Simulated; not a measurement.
# Hf started on an In site in zincblende InP, 64 atoms, charge +1

Computed with DFT, PBEsol, PAW, plane waves.

Command:

```sh
dft run in.yaml --threads 8 --pin off --max-ram 118750MiB --runs-dir r --events-out ev --progress --plain --backend cuda --devices 0, --max-vram 170GiB
```

The input less its lattice and atoms:

```yaml
crystal:
  symmetry: { detect: false }
kpoints:
  mp_grid: { grid: [1, 1, 1], shift: [0.25, 0.25, 0.25] }
hamiltonian:
  xc: pbesol
total_charge: 1
scf:
  occupations: { method: fermi_dirac, width: 0.01 }
relax:
  f_tol: 0.03
  max_steps: 80
  escape_saddle: false
  adjacent_minimum: "off"
output:
  forces: true
  eigenvalues: true
  populations: true
  charged_corrections: { epsilon: 12.5 }
```

Start:

```
In Hf P
1.0
    11.75602    0.00000    0.00000
     0.00000   11.75602    0.00000
     0.00000    0.00000   11.75602
In Hf P
31 1 32
Cartesian
  11.7560 11.7247 0.0231
  0.0037 0.0061 5.8316
  0.0028 5.8750 11.7390
  11.7300 5.8571 5.8724
  5.8990 11.7416 11.7435
  5.8792 11.7241 5.9227
  5.8531 5.8986 0.0001
  2.9310 2.9449 0.0147
  2.9354 2.9725 5.8976
  2.9432 8.8376 0.0237
  2.9382 8.8112 5.8964
  8.8080 2.9362 0.0036
  8.8681 2.8991 5.8689
  8.8076 8.8251 0.0044
  8.8307 8.8287 5.9228
  2.9651 0.0151 2.9469
  2.9324 0.0376 8.8216
  2.9286 5.8655 2.9368
  2.9697 5.8657 8.7992
  8.8366 0.0215 2.9222
  8.8137 0.0012 8.8538
  8.8285 5.8825 2.9614
  8.8090 5.8723 8.8549
  0.0067 2.9526 2.9555
  0.0102 2.9124 8.8126
  0.0010 8.7856 2.9218
  0.0294 8.7854 8.7892
  5.8751 2.9522 2.9438
  5.9432 2.9430 8.8296
  5.9059 8.8030 2.9604
  5.9124 8.8043 8.8306
  5.8851 5.8835 5.8677
  1.4749 1.4755 1.5014
  1.4860 1.4548 7.3457
  1.4634 7.3559 1.5088
  1.4794 7.3140 7.3714
  7.3411 1.4705 1.4916
  7.3836 1.4623 7.3528
  7.3697 7.3303 1.4516
  7.3303 7.3682 7.3392
  4.4247 4.4239 1.4787
  4.3669 4.4075 7.3203
  4.3905 10.3029 1.4674
  4.4104 10.2642 7.3622
  10.2767 4.3938 1.4975
  10.2753 4.4150 7.3395
  10.2882 10.2631 1.4473
  10.3000 10.2869 7.3400
  4.3896 1.4913 4.4528
  4.3990 1.5028 10.3070
  4.4065 7.3572 4.4056
  4.4127 7.3431 10.2786
  10.2881 1.4749 4.4195
  10.2562 1.4834 10.3208
  10.2974 7.3625 4.4149
  10.2863 7.3649 10.2576
  1.4784 4.4124 4.4220
  1.4410 4.3893 10.2932
  1.4694 10.2859 4.3690
  1.4472 10.2628 10.2577
  7.3807 4.4033 4.3946
  7.3460 4.3853 10.2900
  7.3586 10.2741 4.3790
  7.3357 10.2778 10.2721
```

Steps:

| step | energy less the first (eV) | largest force component (eV/Å) |
| --- | --- | --- |
| start | 0.000 | 1.149 |
| 1 | -0.347 | 0.392 |
| 2 | -0.414 | 0.046 |
| 3 | -0.416 | 0.011 |

A structure on the way, about -0.35 eV from the start:

```xyz
64
Lattice="11.7560 0.0000 0.0000 0.0000 11.7560 0.0000 0.0000 0.0000 11.7560" Properties=species:S:1:pos:R:3 pbc="T T T"
In    0.0094   11.7526    0.0087
In    0.0035   11.7355    5.8773
In    0.0067    5.8778   11.7396
In   11.7523    5.8761    5.8777
In    5.8738   11.7491    0.0018
In    5.8678   11.7523    5.8773
In    5.8612    5.8868    0.0191
In    2.9401    2.9214   11.7490
In    2.9454    2.9259    5.8711
In    2.9427    8.8399    0.0076
In    2.9341    8.8374    5.9102
In    8.8347    2.9415   11.7527
In    8.8383    2.9163    5.9089
In    8.8233    8.8316    0.0255
In    8.8204    8.8334    5.8839
In    2.9533   11.7512    2.9432
In    2.9376    0.0081    8.8218
In    2.9223    5.8557    2.9289
In    2.9431    5.9060    8.8215
In    8.8118    0.0034    2.9426
In    8.8368    0.0103    8.8297
In    8.8247    5.8977    2.9437
In    8.8368    5.8597    8.8359
In    0.0103    2.9371    2.9089
In    0.0092    2.9437    8.8253
In    0.0088    8.8010    2.9445
In    0.0179    8.8254    8.8260
In    5.8616    2.9221    2.9362
In    5.9193    2.9285    8.8351
In    5.9168    8.8337    2.9526
In    5.8580    8.8135    8.8235
Hf    5.8447    5.8311    5.8542
P     1.4789    1.4507    1.4598
P     1.4584    1.4695    7.3432
P     1.4763    7.3395    1.4501
P     1.4616    7.3476    7.3320
P     7.3460    1.4717    1.4590
P     7.3350    1.4515    7.3394
P     7.3394    7.3464    1.4746
P     7.2761    7.2718    7.2865
P     4.3964    4.3956    1.4673
P     4.4557    4.4338    7.3284
P     4.4356   10.2674    1.4877
P     4.4091   10.2989    7.3602
P    10.2876    4.4293    1.4593
P    10.2940    4.4051    7.3533
P    10.2952   10.2950    1.4933
P    10.2863   10.2840    7.3664
P     4.4244    1.4582    4.4087
P     4.4245    1.4641   10.2685
P     4.4494    7.3142    4.4513
P     4.4008    7.3504   10.3057
P    10.2964    1.4694    4.4033
P    10.3140    1.4647   10.2925
P    10.2784    7.3512    4.4271
P    10.2784    7.3607   10.2935
P     1.4606    4.3961    4.4120
P     1.4994    4.4184   10.2747
P     1.4797   10.2691    4.4157
P     1.4791   10.3026   10.2951
P     7.3155    4.4398    4.4638
P     7.3375    4.4327   10.3060
P     7.3516   10.3035    4.4347
P     7.3490   10.2792   10.2812
```

End:

```
In Hf P
1.0
    11.75602    0.00000    0.00000
     0.00000   11.75602    0.00000
     0.00000    0.00000   11.75602
In Hf P
31 1 32
Direct
  0.00027 0.99993 0.00057
  0.00003 0.99945 0.50009
  0.00000 0.49999 0.99981
  0.00023 0.49979 0.50030
  0.50029 0.99949 0.99994
  0.50001 0.99989 0.50042
  0.49990 0.49998 0.00072
  0.25034 0.24982 0.00058
  0.24924 0.24895 0.49978
  0.25036 0.75065 0.00052
  0.24919 0.75144 0.50247
  0.75070 0.25010 0.00054
  0.75197 0.24854 0.50250
  0.75070 0.75039 0.00055
  0.75065 0.75042 0.49954
  0.25041 0.00036 0.25036
  0.25031 0.00019 0.75071
  0.24905 0.49918 0.24926
  0.24938 0.50199 0.75182
  0.75053 0.00012 0.25040
  0.75086 0.00006 0.75087
  0.75176 0.50193 0.24937
  0.75060 0.49881 0.75082
  0.00088 0.24993 0.25013
  0.00049 0.24990 0.75064
  0.00039 0.75000 0.25035
  0.00071 0.75016 0.75065
  0.49960 0.24877 0.24928
  0.50289 0.24878 0.75188
  0.50262 0.75121 0.24945
  0.49937 0.75001 0.75065
  0.49757 0.49712 0.49757
  0.12529 0.12472 0.12515
  0.12499 0.12459 0.62538
  0.12507 0.62510 0.12492
  0.12474 0.62457 0.62508
  0.62543 0.12466 0.12497
  0.62523 0.12406 0.62513
  0.62523 0.62465 0.12469
  0.62048 0.61995 0.62043
  0.37522 0.37486 0.12534
  0.37707 0.37643 0.62522
  0.37532 0.87477 0.12567
  0.37544 0.87524 0.62557
  0.87530 0.37483 0.12552
  0.87566 0.37507 0.62550
  0.87529 0.87493 0.12549
  0.87478 0.87423 0.62558
  0.37532 0.12484 0.37551
  0.37524 0.12513 0.87511
  0.37681 0.62460 0.37690
  0.37542 0.62508 0.87589
  0.87530 0.12510 0.37499
  0.87537 0.12499 0.87552
  0.87564 0.62503 0.37566
  0.87457 0.62517 0.87453
  0.12511 0.37497 0.37549
  0.12551 0.37468 0.87514
  0.12550 0.87469 0.37499
  0.12522 0.87510 0.87541
  0.62512 0.37635 0.37701
  0.62526 0.37532 0.87603
  0.62535 0.87543 0.37569
  0.62547 0.87412 0.87454
```

Self-consistency was reached.

Time: 4.4 s of wall time on one NVIDIA GB200 with 8 processor threads, on a host shared with other runs; peak host memory 2.1 GiB.

**Question.** How much energy did the relaxation gain, and which atom moved most?

**Answer.** 0.42 eV in 3 steps, from a start with small random displacements; atom 40 (P) moved 0.10 Å, the median atom 0.03 Å (drift of the whole cell removed).

The one k point has no symmetry partners, which can distort the end along one axis.
